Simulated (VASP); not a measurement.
# Bi₂Se₃: relaxation of the atoms

Bi₂Se₃, P1 (no. 1), 5 atoms in the cell. PBEsol; PAW potentials Bi_d, Se (PBE set).

What the run is for: geometry.

## Input

INCAR:
```
SYSTEM = Bi2Se3
GGA = PS
ISMEAR = 0
SIGMA = 0.03
LWAVE = .False.
LCHARG = .False.
ISIF = 2
NSW = 120
PREC = Accurate
LASPH = .True.
LREAL = .False.
ALGO = Normal
EDIFF = 1E-7
NELM = 120
GGA_COMPAT = .False.
IBRION = 2
EDIFFG = -0.002
NELMIN = 4
ENCUT = 490
EFERMI = MIDGAP
KPAR = 8
```

KPOINTS:
```
Automatic mesh
0
Gamma
  6 6 6
  0 0 0
```

POSCAR:
```
Bi2Se3
1.0
    2.0715000000      1.1959810826      9.5453333333
   -2.0715000000      1.1959810826      9.5453333333
    0.0000000000     -2.3919621653      9.5453333333
Bi Se
2 3
Direct
    0.6009330000      0.6038640000      0.5922150000
    0.4014530000      0.3966910000      0.4011140000
    0.7999940000      0.7929250000      0.7738450000
    0.2216150000      0.2096960000      0.2024860000
    0.0037010000      0.0033550000     -0.0076620000
```

Commands:
```
cat potpaw_PBE.64/Bi_d/POTCAR potpaw_PBE.64/Se/POTCAR > POTCAR
mpirun -np 8 vasp_std > vasp.out
```

## Result

- Ionic steps: 17
- SCF steps in all: 98

Ionic steps:

| Step | Energy (eV) | Largest force (eV/A) | SCF steps |
|---|---|---|---|
| 1 | -22.04355 | 0.2309 | 15 |
| 2 | -22.04833 | 0.1531 | 8 |
| 3 | -22.05135 | 0.1093 | 8 |
| 4 | -22.05228 | 0.0578 | 7 |
| 5 | -22.05263 | 0.0394 | 7 |
| 6 | -22.05281 | 0.0180 | 5 |
| 7 | -22.05287 | 0.0296 | 5 |
| 8 | -22.05296 | 0.0113 | 6 |
| 9 | -22.05297 | 0.0071 | 5 |
| 10 | -22.05297 | 0.0078 | 4 |
| 11 | -22.05299 | 0.0037 | 4 |
| 12 | -22.05299 | 0.0042 | 4 |
| 13 | -22.05299 | 0.0065 | 4 |
| 14 | -22.05299 | 0.0053 | 4 |
| 15 | -22.05299 | 0.0055 | 4 |
| 16 | -22.05299 | 0.0056 | 4 |
| 17 | -22.05299 | 0.0020 | 4 |

VASP 6.6.1 took 1618 s on 8 cores (Intel Xeon Platinum 8488C (Sapphire Rapids)), a shared host.
